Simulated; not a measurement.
**ThAs (rocksalt structure)**

The computed numbers are results of PBE, scalar-relativistic (no spin polarisation) in a plane-wave PAW code at 420 eV, 7×7×7 k-mesh, Gaussian smearing of 0.05 eV; PAW files: the program's generated set soft_2.

```yaml
crystal:
  lattice:
    - [0.00000, 3.00505, 3.00505]
    - [3.00505, 0.00000, 3.00505]
    - [6.01010, 6.01010, 0.00000]
  atoms:
    - { symbol: Th, position: [0.50000, 0.50000, 0.25000] }
    - { symbol: As, position: [0.00000, 0.00000, 0.00000] }
    - { symbol: Th, position: [0.50000, 0.50000, 0.75000] }
    - { symbol: As, position: [0.00000, 0.00000, 0.50000] }
```

The compound is reported in the structure type of the start.

The cell above (space group Fm-3m at a tolerance of 0.05 Å) comes from a relaxation within its symmetry on a finer mesh. All atoms were then moved at random (spread 0.15 Å) and the cell was relaxed without symmetry at fixed volume.

What does it relax into?

It returns: the energy ends within 0.1 meV/atom of the undisturbed cell and space group Fm-3m is found again (tolerance 0.05 Å). The test covers only distortions that fit this cell.

```json
{"step (a selection, trial steps included)": "1", "E − E(end) (meV/atom)": "214.6"}
{"step (a selection, trial steps included)": "2", "E − E(end) (meV/atom)": "24.4"}
{"step (a selection, trial steps included)": "3", "E − E(end) (meV/atom)": "0.0"}
{"step (a selection, trial steps included)": "4", "E − E(end) (meV/atom)": "0.0"}
```

Spin–orbit coupling, which matters for such heavy elements, is left out. The k-mesh is coarse, so small energy differences aren't converged.

Wall times with 4 atoms in the input, where recorded: PBE single point, 5.7 s; PBE fixed-volume relaxation, 2.9 min. They ran on 2 threads of Arm Neoverse V1. Launch command: `dft run input.yaml --threads 2 --pin off --max-ram 2662MiB --backend cpu --events-out ev --progress --plain --runs-dir out`. The times give a sense of scale, and aren't a controlled comparison. The hosts were shared, and the program was a development build.
